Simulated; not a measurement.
Method: DFT PBE, scalar-relativistic, plane waves, PAW. All cells share a 420 eV cutoff and Γ-centred k meshes spaced at most about 0.3 Å⁻¹ (about 0.25 or finer for metals, 2π included). No spin polarisation.

These are static total energies at zero pressure.

Two forms of Sc₂Si₃Se were relaxed alike.

A.

```
CELL_PARAMETERS angstrom
4.86520 0.00000 0.00000
-2.43260 4.21339 0.00000
0.00000 0.00000 8.05436
ATOMIC_POSITIONS crystal
Sc 0.00000 0.00000 0.30614
Sc 0.00000 0.00000 0.69386
Si 0.50000 0.00000 0.50000
Si 0.00000 0.50000 0.50000
Si 0.50000 0.50000 0.50000
Se 0.00000 0.00000 0.00000
```

B.

```
CELL_PARAMETERS angstrom
4.10505 0.00000 0.00000
-2.05253 3.55508 0.00000
0.00000 0.00000 7.57179
ATOMIC_POSITIONS crystal
Sc 0.66667 0.33333 0.78356
Sc 0.33333 0.66667 0.21643
Si 0.66667 0.33333 0.41469
Si 0.33333 0.66667 0.58531
Si 0.00000 0.00000 0.50000
Se 0.00000 0.00000 0.00000
```

Task: Which would you expect to be lower, and how large is the difference?

Result: B is lower, by 0.34 eV/atom. A has space group P6/mmm (No. 191), 27.5 Å³/atom and no gap on its mesh; B has space group P-3m1 (No. 164), 18.4 Å³/atom and no gap. Counting Se or Si atoms around Sc (for each partner element, those within 1.25 times its shortest distance or 1.15 times the sum of covalent radii, where it is the nearest in units of that sum or under 1.3; a plus sign parts groups by distance over the sum of covalent radii), A has Sc 1+6 and B has Sc 7+3. A and B both hold Si–Si nets. The denser one is the lower, and pressure would at first widen the difference. In A, around Sc lie 1 Se at 2.47 Å, 6 Si at 2.89 Å and 1 Sc at 3.12 Å; Si is surrounded by 4 Si at 2.43 Å and 4 Sc at 2.89 Å; Se is surrounded by 2 Sc at 2.47 Å. In B, around Sc lie 4 Si at 2.79–2.81 Å, 3 Se at 2.88 Å and 3 Si at 3.20 Å; Si on a site of symmetry 3m is surrounded by 3 Si at 2.46 Å, 3 Si at 2.70 Å and 4 Sc at 2.79–2.81 Å; Se has 6 Sc at 2.88 Å; 1 more site not described. Both come from invented guesses.

Cells relaxed within their symmetry can be saddle points.
